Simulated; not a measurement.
## Relaxing an invented SrZrO₂ structure

Method: DFT PBE, scalar-relativistic, plane waves, PAW. Cutoff 420 eV, Gaussian smearing, Γ-centred meshes. Cell and atoms relax first on a coarse mesh, the cell is then made exact in the group found at 0.06 to 0.08 Å, and last on a converged mesh; the steps can't lower the symmetry of their start. No spin polarisation.

This trial cell of SrZrO₂ was written down by chemical analogy (P4/mmm, No. 123). Its size is a guess.

```cif
data_structure
_symmetry_space_group_name_H-M 'P 1'
_symmetry_Int_Tables_number 1
_cell_length_a 4.1500
_cell_length_b 4.1500
_cell_length_c 3.6000
_cell_angle_alpha 90.000
_cell_angle_beta 90.000
_cell_angle_gamma 90.000
_cell_volume 62.00
loop_
_atom_site_label
_atom_site_type_symbol
_atom_site_fract_x
_atom_site_fract_y
_atom_site_fract_z
_atom_site_occupancy
Sr1 Sr 0.50000 0.50000 0.50000 1
Zr1 Zr 0.00000 0.00000 0.00000 1
O1 O 0.50000 0.00000 0.00000 1
O2 O 0.00000 0.50000 0.00000 1
```

Formation energies are uncorrected and refer to the elements' standard structures at the same level (O₂ as a molecule).

Question: Where does the relaxation end?

Answer: The symmetry stays P4/mmm (No. 123). The volume per atom grows by 5.2 %, from 15.5 to 16.3 Å³. The shortest distance goes from 2.08 Å (Zr–O) to 2.11 Å (Zr–O). Conventional cell: a = 4.223 Å, c = 3.658 Å. Sr has 8 O at 2.79 Å and 8 Zr at 3.50 Å; around Zr lie 4 O at 2.11 Å and 8 Sr at 3.50 Å; O is surrounded by 2 Zr at 2.11 Å and 4 Sr at 2.79 Å.

```
Sr Zr O
1.0
     4.22312    0.00000    0.00000
     0.00000    4.22312    0.00000
     0.00000    0.00000    3.65843
Sr Zr O
1 1 2
Direct
  0.50000 0.50000 0.50000
  0.00000 0.00000 0.00000
  0.50000 0.00000 0.00000
  0.00000 0.50000 0.00000
```

Question: How does it come out in energy, and is it a metal?

Answer:

| Item | Value |
| --- | --- |
| Energy over the elements | −2.65 eV/atom |
| Gap on the 8×8×10 mesh of the 4-atom cell | 0 eV (the bands overlap slightly) |

A negative formation energy is needed for stability but isn't enough: competing phases decide.

The last run used Gaussian smearing of 0.10 eV. The zero gap may come from the functional, which often closes small gaps, or the cell may be a true semimetal. Symmetry constrained the relaxation, so the result can be a saddle point.

Wall-clock times with 4 atoms in the input, where recorded: PBE single point, 14 s; PBE cell relaxation (2 runs), 16 s to 1.9 min each. They ran on one thread of Intel Xeon at 2.5 GHz (Skylake/Cascade Lake). Launch command: `dft run input.yaml --threads 1 --pin off --max-ram 2560MiB --backend cpu --events-out ev --progress --plain --runs-dir out`. The times give a sense of scale, and aren't a controlled comparison. The hosts were shared, and the program was a development build.
